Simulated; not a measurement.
# BeH8N2O10: 14N nuclear quadrupole resonance

Cell: a COD entry, ions relaxed with PBE at fixed cell.

Space group I-42d (No. 122); a = 11.6360, c = 6.2520 Å.

```
site  Wyckoff  site symmetry       x       y       z
  Be       4b           -4..  0.0000  0.0000  0.5000
  H3      16e              1  0.0143  0.1387  0.2399
 H11      16e              1  0.3540  0.1141  0.1010
   N       8d            .2.  0.1894  0.2500  0.1250
 O23      16e              1  0.3900  0.0364  0.1057
 O31       8d            .2.  0.2997  0.2500  0.1250
 O35      16e              1  0.1374  0.1571  0.0945
```

One atom of each set is listed; the run and its k-mesh use a cell of 42 atoms with edges of 8.80, 8.80, 8.80 Å.

Method: Kohn–Sham DFT, r2SCAN, plane waves and PAW, scalar-relativistic, 500 eV cutoff, Γ-centred 4×4×4 k-points, Fermi–Dirac smearing 0.02 eV.

14N: I = 1, Q = 20.44 mb (year-2017 value). Static lattice, zero field.

Problem. Predict the zero-field 14N lines of each site.

Solution. For I = 1 the lines are ν± = (3/4)|C_Q|(1 ± η/3) and ν₀ = |C_Q|η/2.

```json
{"site": "N", "atoms": "4", "V_zz (10²¹ V/m²)": "-0.42", "C_Q (MHz)": "-0.210", "η": "0.94", "line frequencies (MHz)": "0.0991, 0.108, 0.207"}
```

The largest force is 0.7 eV/Å, so the atoms aren't at the calculated equilibrium and relaxing them would move these values. The entry's hydrogen positions were far off; the other atoms hardly move on relaxation.

The run took 3 min of wall time (3 min of CPU time) and 2.3 GiB at its peak, on 1 thread of Arm Neoverse V2 (aarch64; 8 cores open to the job, memory cap 3.0 GiB, no GPU), a shared host with a load of 0.5 a core.
